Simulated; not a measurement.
IrPt: can entropy hold this alloy together?

These are results of DFT PBEsol, scalar-relativistic, plane waves, PAW, not measurements.

Settings: cutoff 420 eV, Γ-centred mesh 6×6×6 on the computed 16-atom cell, Gaussian smearing of 0.10 eV; no spin polarisation.

Cells of 16 atoms on a fcc lattice, 8 Ir, 8 Pt, each occupation relaxed without symmetry on a coarser mesh and computed once more. α is the first-shell Warren–Cowley parameter of unlike pairs (negative: unlike neighbours in excess, 0: random). ΔH counts from the elements in their standard crystals.

```
cell      α  ΔH (meV/atom) V (Å³/atom) rms shift from sites (Å)
   1   0.00             48        14.52                      0.03
   2  -0.12             78        14.53                      0.03
   3   0.00             47        14.52                      0.03
```

Task: Weigh the mixing energy against the ideal entropy.

Result: Ideal mixing gives S = −k_B Σ x ln x = 0.693 k_B per atom (5.8 J/(mol K)), worth 60 meV/atom at 1000 K. The cell nearest to random, 1, has ΔH = 48 meV/atom. Against the pure elements it breaks even at T = ΔH/S = 800 K; above that the solution beats the pure elements, but parting into two partly mixed solutions pays up to a higher temperature (2ΔH/k_B, 1.4 times as high, for a regular binary solution at equal shares), and compounds may beat both. ΔH includes the cost of putting the elements on this lattice where they prefer another, and what the coarser relaxation leaves, which can only raise it; vibrational entropy is left out. An error of 8 meV/atom in ΔH, as mesh and relaxation can leave, moves such a temperature by 130 K, and the spread of these cells, 31 meV/atom, by 520 K.

Task: Does the alloy prefer like or unlike neighbours?

Result: Across α from -0.12 to 0.00 the energy spans 31 meV/atom, a slope of -244 meV/atom per unit of α. Higher α is lower in energy: like neighbours are favoured, a tendency to cluster, which fits the positive ΔH. With 3 cells this is a hint: farther shells and local relaxation also differ between them.

The final mesh leaves forces up to 0.14 eV/Å and stresses up to 0.3 GPa.

Spin–orbit coupling is left out, which can shift energies with elements as heavy as these.

Cost: 6 runs of about 27 core-minutes in all (earlier runs that led there not counted), on Intel Xeon 6975P-C (Granite Rapids) (shared hosts).